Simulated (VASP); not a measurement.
Set up this calculation in VASP 6.6.1, as the native input.

- Task: single point
- Functional: HSE(alpha, omega)
- Potentials or basis: VASP PAW PBE potentials, release 64 (Ti_sv, C)
- Cutoff: 520 eV
- k mesh: 5 × 5 × 3
- Occupations: fermi-dirac, width 0.05 eV
- Spin: no spin polarisation
- Screening parameter: 0.1
- Grid for exact exchange (PRECFOCK): Fast
- Further INCAR settings: ALGO = Normal; EDIFF = 1e-06; NBANDS = 21

The system is Ti2C.

```
CELL_PARAMETERS angstrom
3.02465 0.00000 0.00000
-1.51232 2.61942 0.00000
0.00000 0.00000 4.83839
ATOMIC_POSITIONS crystal
Ti 0.33333 0.66667 0.75933
Ti 0.66667 0.33333 0.24067
C 0.00000 0.00000 0.00000
```

The cell was built by a generator and needn't be a form met in nature.

These files were run (other wordings do the same):

POSCAR

```
Ti2C
1.0
    3.0246500000      0.0000000000      0.0000000000
   -1.5123200000      2.6194200000      0.0000000000
    0.0000000000      0.0000000000      4.8383900000
Ti C
2 1
Direct
    0.3333300000      0.6666700000      0.7593300000
    0.6666700000      0.3333300000      0.2406700000
    0.0000000000      0.0000000000      0.0000000000
```

INCAR.step1

```
SYSTEM = Ti2C
ALGO = Normal
EDIFF = 1E-5
ENCUT = 520
GGA = PE
ISIF = 2
ISMEAR = -1
LASPH = .TRUE.
LCHARG = .FALSE.
LREAL = .FALSE.
LWAVE = .TRUE.
NBANDS = 21
NELM = 60
PREC = Accurate
SIGMA = 0.05
```

INCAR.step2

```
SYSTEM = Ti2C
AEXX = 0.25
ALGO = Normal
EDIFF = 1E-6
ENCUT = 520
GGA = PE
HFSCREEN = 0.1
ISIF = 2
ISMEAR = -1
ISTART = 1
LASPH = .TRUE.
LCHARG = .FALSE.
LHFCALC = .TRUE.
LREAL = .FALSE.
LWAVE = .FALSE.
NBANDS = 21
NELM = 60
PREC = Accurate
PRECFOCK = Fast
SIGMA = 0.05
```

KPOINTS

```
k-points
0
G
  5 5 3
  0 0 0
```

Potentials or basis: VASP PAW PBE potentials, release 64 (Ti_sv, C).

Launch:

```sh
$ cat potpaw_PBE.64/Ti_sv/POTCAR potpaw_PBE.64/C/POTCAR > POTCAR
$ cp INCAR.step1 INCAR
$ mpirun -np 1 vasp_std > vasp.out
$ cp INCAR.step2 INCAR
$ mpirun -np 1 vasp_std > vasp.out
```

Results of the run:

```yaml
Pressure: 1.8 GPa
Largest_force: 0.295 eV/Å
Band_gap_on_the_k_mesh: none (metal or under the smearing width)
```

Caveat: the k mesh is coarse (spacing up to 0.48 Å⁻¹), so the values aren't converged, least of all with exact exchange; the PAW data sets were made with another functional, which shifts forces and pressure a little.

Run time: 49 min on 1 thread of Intel(R) Xeon(R) Platinum 8375C CPU @ 2.90GHz (Ice Lake), on a shared host, peak memory 0.27 GiB.
